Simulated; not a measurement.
Method: DFT PBE, scalar-relativistic, plane waves, PAW. All cells share a 420 eV cutoff and Γ-centred k meshes spaced about 0.3 Å⁻¹ or finer (0.25 for metals, 2π included). No spin polarisation.

These are static total energies at zero pressure.

Two forms of GaSeF were relaxed alike.

1.

```cif
data_structure
_symmetry_space_group_name_H-M 'R3m:H'
_symmetry_Int_Tables_number 160
_cell_length_a 3.8449
_cell_length_b 3.8449
_cell_length_c 18.4995
_cell_angle_alpha 90.000
_cell_angle_beta 90.000
_cell_angle_gamma 120.000
_cell_volume 236.84
loop_
_atom_site_label
_atom_site_type_symbol
_atom_site_symmetry_multiplicity
_atom_site_Wyckoff_symbol
_atom_site_fract_x
_atom_site_fract_y
_atom_site_fract_z
_atom_site_occupancy
Ga1 Ga 3 a 0.33333 0.66667 0.27566 1
Se1 Se 3 a 0.33333 0.66667 0.00023 1
F1 F 3 a 0.33333 0.66667 0.17992 1
```

2.

```cif
data_structure
_symmetry_space_group_name_H-M 'Imm2'
_symmetry_Int_Tables_number 44
_cell_length_a 3.7961
_cell_length_b 7.2935
_cell_length_c 5.8582
_cell_angle_alpha 90.000
_cell_angle_beta 90.000
_cell_angle_gamma 90.000
_cell_volume 162.20
loop_
_atom_site_label
_atom_site_type_symbol
_atom_site_symmetry_multiplicity
_atom_site_Wyckoff_symbol
_atom_site_fract_x
_atom_site_fract_y
_atom_site_fract_z
_atom_site_occupancy
Ga1 Ga 2 b 0.00000 0.50000 0.21273 1
Se1 Se 2 a 0.50000 0.50000 0.44668 1
F1 F 2 b 0.00000 0.50000 0.91051 1
```

Question: Which is lower in energy, and by how much?

Answer: Cell 1 is lower, by 166 meV/atom. Cell 1 has space group R3m (No. 160), 26.3 Å³/atom and a gap of 2.40 eV on its mesh; cell 2 has space group Imm2 (No. 44), 27.0 Å³/atom and a gap of 2.04 eV. Counting F or Se atoms around Ga (for each partner element, those within 1.25 times its shortest distance or 1.15 times the sum of covalent radii, where it is the nearest in units of that sum or under 1.3), cell 1 has Ga 4 and cell 2 has Ga 3. In cell 1, around Ga lie 1 F at 1.77 Å and 3 Se at 2.46 Å; Se has 3 Ga at 2.46 Å; F has 1 Ga at 1.77 Å. In cell 2, around Ga lie 1 F at 1.77 Å and 2 Se at 2.34 Å; around Se lie 2 Ga at 2.34 Å; around F lies 1 Ga at 1.77 Å. Both come from trial cells of a structure search, whose lowest cell (C2/m, 24.0 Å³/atom) lies 17 meV/atom below the lower of the two.

No dispersion correction is applied, so the spacing and binding between layers, chains or molecules are poorly described (R3m, Imm2), and this can change margins and order among such cells. Kohn–Sham gaps at this level usually fall short of measured ones. With atoms moved at random, cell 1 (by 15 meV/atom) fell into a lower structure. Cell 2 had no clear such test and can be a saddle point. Some types were kept out of the candidates beforehand, so the set may lack a known form.

Cost: 3 of the runs behind this (PBE cell relaxation; inputs of 3 to 6 atoms) took 43 s to 4.1 min of wall time each, on one thread of Arm Neoverse V1. Launch command: `dft run input.yaml --threads 1 --pin off --max-ram 2560MiB --backend cpu --events-out ev --progress --plain --runs-dir out`. The hosts were shared, and the program was a development build.
